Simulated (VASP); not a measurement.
ZnSe, 2 atoms in the cell. Symmetry: R3m, No. 160, trigonal system. Conventional cell: a = 3.918 Å, b = 3.918 Å, c = 9.836 Å, α = 90.00°, β = 90.00°, γ = 120.00°. Zn (site symmetry 3m) has 4 Se at 2.42 to 2.43 Å as nearest neighbours. Se (site symmetry 3m) has 4 Zn at 2.42 to 2.43 Å as nearest neighbours. The cell was built by a generator and isn't the measured one. The cell isn't the ideal one: strained cell.

```yaml
Program: VASP 6.6.1
Task: single point
Functional: LDA
Potentials_or_basis: VASP PAW LDA potentials, release 64 (Zn, Se)
Cutoff: 520 eV
k_mesh: 9 × 9 × 9
Occupations: gaussian, width 0.02 eV
Spin: no spin polarisation
Dipole_correction: no
Further_INCAR_settings: ALGO = Normal; EDIFF = 1e-06; NBANDS = 16
```

Potentials or basis: VASP PAW LDA potentials, release 64 (Zn, Se).

Launch:

```console
$ cat potpaw_LDA.64/Zn/POTCAR potpaw_LDA.64/Se/POTCAR > POTCAR
$ mpirun -np 1 vasp_std > vasp.out
```

Hardware: 1 thread of Intel(R) Xeon(R) 6975P-C (Granite Rapids), with other jobs on the host.

**Question.** How long does it take, and how much memory?

**Answer.** Wall time 26 s on 1 thread of Intel(R) Xeon(R) 6975P-C (Granite Rapids) (shared host), peak memory 0.18 GiB. Counts: scf iterations 12, k points 85.
